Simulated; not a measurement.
Theory: DFT PBE, scalar-relativistic, plane waves, PAW. Settings: cutoff 420 eV, Γ-centred meshes spaced at most about 0.3 Å⁻¹, and about 0.25 Å⁻¹ or finer for metals (2π included), Gaussian smearing. No spin polarisation.

All energies are static (0 K, no zero-point motion).

**Question.** Order these relaxed structures of SnH by energy, lowest first, with the energy over the lowest of them.
1.

```
Sn H
1.0
     4.72725    0.00000    0.00000
    -2.36363    4.09392    0.00000
     0.00000    0.00000    5.71437
Sn H
2 2
Direct
  0.66667 0.33333 0.92911
  0.33333 0.66667 0.07089
  0.66667 0.33333 0.62491
  0.33333 0.66667 0.37509
```

2.

```
Sn H
1.0
     0.00000    2.58792    2.58792
     2.58792    0.00000    2.58792
     2.58792    2.58792    0.00000
Sn H
1 1
Direct
  0.75000 0.75000 0.75000
  0.00000 0.00000 0.00000
```

3.

```
Sn H
1.0
     3.05491    0.00000    0.00000
     0.00000    3.05491    0.00000
     0.00000    0.00000    3.96340
Sn H
1 1
Direct
  0.50000 0.50000 0.50000
  0.50000 0.50000 0.00000
```

**Answer.** 1 (0 meV/atom), 3 (107 meV/atom), 2 (330 meV/atom). Forms: cell 1 P-3m1; cell 3 P4/mmm; cell 2 zinc blende type, F-43m. Counting H atoms around Sn (those within 1.25 times the shortest such distance or 1.15 times the sum of covalent radii, 1.27 where that leaves under three): cell 1 has Sn 1; cell 3 has Sn 2; cell 2 has Sn 4. All come from invented guesses. The lowest form computed isn't among them: it has space group P6/mmm (No. 191), 18.5 Å³/atom and lies 59 meV/atom below the best shown. Even the lowest of the cells shown lies +0.20 eV/atom against the elements.

Weakly bound directions are ill-defined at this level, which has no dispersion term (P-3m1), and this can change margins and order among such cells. With hydrogen, zero-point motion can shift such differences by 10 meV/atom or more. Cells relaxed within their symmetry can be saddle points. Some types were kept out of the candidates beforehand, so the set may lack a known form.
